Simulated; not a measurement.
**BaPaO3 (perovskite): other levels of theory at one geometry**

An exercise on one series of results from a longer session: the logs are not shown, and one member is left open.

Computed with an electronic-structure code (DFT at several levels, plane waves, PAW, unless a step's input says otherwise).

## Starting point

The structure is cubic, space group Pm-3m (No. 221). Conventional cell: a = 4.540 Å, b = 4.540 Å, c = 4.540 Å, α = 90.00°, β = 90.00°, γ = 90.00°. Ba (site symmetry m-3m) is surrounded by 12 O at 3.21 Å. Around Pa (site symmetry m-3m) lie 6 O at 2.27 Å. O (site symmetry 4/mmm) has 2 Pa at 2.27 Å and 4 Ba at 3.21 Å as nearest neighbours.

Coordinates:

```
Ba Pa O
1.0
     4.54026    0.00000    0.00000
     0.00000    4.54026    0.00000
     0.00000    0.00000    4.54026
Ba Pa O
1 1 3
Direct
  0.00000 0.00000 0.00000
  0.50000 0.50000 0.50000
  0.00000 0.50000 0.50000
  0.50000 0.50000 0.00000
  0.50000 0.00000 0.50000
```

An earlier run at PBE+U (U_eff = 3 eV on Pa 5f) left this cell at 18.719 Å³/atom and 0.00 GPa (4×4×4 mesh), mesh gap 1.49 eV, moments in the atoms' spheres Pa 0.75 μB.

Levels to run: PBE+U with U = 1 eV on Pa 5f; PBE+U with U = 2 eV on Pa 5f; PBE+U with U = 6 eV on Pa 5f; PBE+U+SOC with U = 3 eV on Pa 5f, moments along [001]; HSE06; PBE+U+SOC with U = 3 eV on Pa 5f, moments along [111]. Hardware: 4 threads of an x86-64 CPU, shared host.

Set-up of the first run:

Input file input.yaml:

```yaml
crystal:
  lattice:
    - [4.5402600102, 0.0, 0.0]
    - [0.0, 4.5402600102, 0.0]
    - [0.0, 0.0, 4.5402600102]
  atoms:
    - { symbol: Ba, position: [0.0, 0.0, 0.0] }
    - { symbol: Pa, position: [0.5, 0.5, 0.5], spin: 0.82 }
    - { symbol: O, position: [0.0, 0.5, 0.5] }
    - { symbol: O, position: [0.5, 0.5, 0.0] }
    - { symbol: O, position: [0.5, 0.0, 0.5] }
basis:
  ecutwfc: 420
  ecutrho_ratio: 4
kpoints:
  mp_grid: { grid: [4, 4, 4] }
hamiltonian:
  xc: pbe
  hubbard: { sites: [{ species: Pa, l: f, u_eff: 1.0 }] }
scf:
  occupations: { method: gaussian, width: 0.05 }
  lower_state_search: "off"
output:
  forces: true
  stress: true
  eigenvalues: true
  populations: true
  hubbard: { sites: [{ species: Pa, l: f }] }
  dos: { projected: true, de: 0.02 }
magnetization:
  spin_polarized: true
checkpoint:
  read: start.run
  write: ck
  compress: false
  write_wavefunctions: false
  write_every: 100000
```

start.run holds the state of a PBE+U run on this cell.

On the command line:

```
dft run input.yaml --threads 4 --pin off --max-ram 6144MiB --backend cpu --events-out ev --progress --plain --runs-dir out
```

Steps of the session up to this table: PBE+U with U = 1 eV on Pa 5f; PBE+U with U = 2 eV on Pa 5f; PBE+U with U = 6 eV on Pa 5f; Seeding on a coarse mesh: PBE+U+SOC with U = 3 eV on Pa 5f, moments along [001]; PBE+U+SOC with U = 3 eV on Pa 5f, moments along [001]; HSE06; Seeding on a coarse mesh: PBE+U+SOC with U = 3 eV on Pa 5f, moments along [111]; PBE+U+SOC with U = 3 eV on Pa 5f, moments along [111].

One of the session's tables, all rows but one given; the rest of the session is left out.

| level | gap on the mesh (eV) | largest spin moment (μB) |
| --- | --- | --- |
| PBE+U with U = 3 eV on Pa 5f | 1.49 | 0.75 |
| PBE+U with U = 1 eV on Pa 5f | 0.28 | 0.72 |
| PBE+U with U = 2 eV on Pa 5f | 0.87 | 0.74 |
| PBE+U with U = 6 eV on Pa 5f | ? | ? |
| PBE+U+SOC with U = 3 eV on Pa 5f, moments along [001] | 1.26 | 0.49 |
| PBE+U+SOC with U = 3 eV on Pa 5f, moments along [111] | 1.26 | 0.50 |
| HSE06 | 1.43 | 0.76 |

Estimate the missing values for PBE+U with U = 6 eV on Pa 5f.

**Answer.** gap on the mesh (eV): 3.36; largest spin moment (μB): 0.77. In the column «gap on the mesh (eV)» it is the highest.

Caveats from the session: Runs that start from the base's state can stay on it, so another U may have a lower state that wasn't reached. Warnings in the runs' records: stress scf threshold loose, stability check not made, stress exchange threshold loose.

Run times: 9 timed runs behind this (inputs of 5 atoms) took 10 s to 2.3 min of wall time each (median 36 s), on 4 threads (processor not recorded). Among them: PBE+U single point (3 runs), 10 to 11 s each; PBE+U single point with spin-orbit coupling (4 runs), 31 to 45 s each; HSE06 single point, 2.3 min. The times give a sense of scale, and aren't a controlled comparison. The program was a development build.
